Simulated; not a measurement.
## Co started on a Zn site in chalcopyrite ZnSiAs2, 16 atoms, charge −1

A calculation with the program (PAW, plane waves); the settings stand in the input.

Input:

```yaml
crystal:
  lattice:
    - [5.585663, -0.000371, -0.000099]
    - [-0.000371, 5.585663, -0.000099]
    - [-0.000193, -0.000193, 10.915712]
  atoms:
    - { symbol: Zn, position: [0.000842, 0.011403, 0.999946] }
    - { symbol: Zn, position: [0.990228, 0.502331, 0.257065] }
    - { symbol: Zn, position: [0.494221, 0.002405, 0.750911] }
    - { symbol: Si, position: [0.999165, 0.007369, 0.499458] }
    - { symbol: Si, position: [0.499795, 0.008363, 0.252966] }
    - { symbol: Si, position: [0.503497, 0.509922, 0.997030] }
    - { symbol: Si, position: [0.001738, 0.500590, 0.749922] }
    - { symbol: As, position: [0.251900, 0.241658, 0.127213] }
    - { symbol: As, position: [0.241521, 0.241755, 0.620986] }
    - { symbol: As, position: [0.740588, 0.757602, 0.123510] }
    - { symbol: As, position: [0.764542, 0.254260, 0.372286] }
    - { symbol: As, position: [0.252997, 0.752942, 0.376849] }
    - { symbol: As, position: [0.233062, 0.743425, 0.883767] }
    - { symbol: As, position: [0.753918, 0.756643, 0.630275] }
    - { symbol: As, position: [0.752611, 0.246603, 0.877429] }
    - { symbol: Co, position: [0.504984, 0.493567, 0.504833] }
kpoints:
  mp_grid: { grid: [2, 2, 2], shift: [0.5, 0.5, 0.5] }
hamiltonian:
  xc: pbesol
total_charge: -1
scf:
  occupations: { method: fermi_dirac, width: 0.01 }
  max_iter: 90
  convergence: { dr2_threshold: 1e-04 }
  mixing: { algorithm: linear }
output:
  forces: true
  eigenvalues: true
  stress: true
```

Launch command:

```sh
dft run in.yaml --threads 8 --pin off --max-ram 13300MiB --runs-dir r --events-out ev --progress --plain
```

The output:

```
Error: YAML parse error: error: line 32 column 24: unknown variant `linear`, expected one of auto, anderson, broyden, msr1
  --> <input>:32:24
   |
30 |   max_iter: 90
31 |   convergence: { dr2_threshold: 1e-04 }
32 |   mixing: { algorithm: linear }
   |                        ^ unknown variant `linear`, expected one of auto, anderson, broyden, msr1
33 | output:
34 |   forces: true
   |
```

The program refused the input.
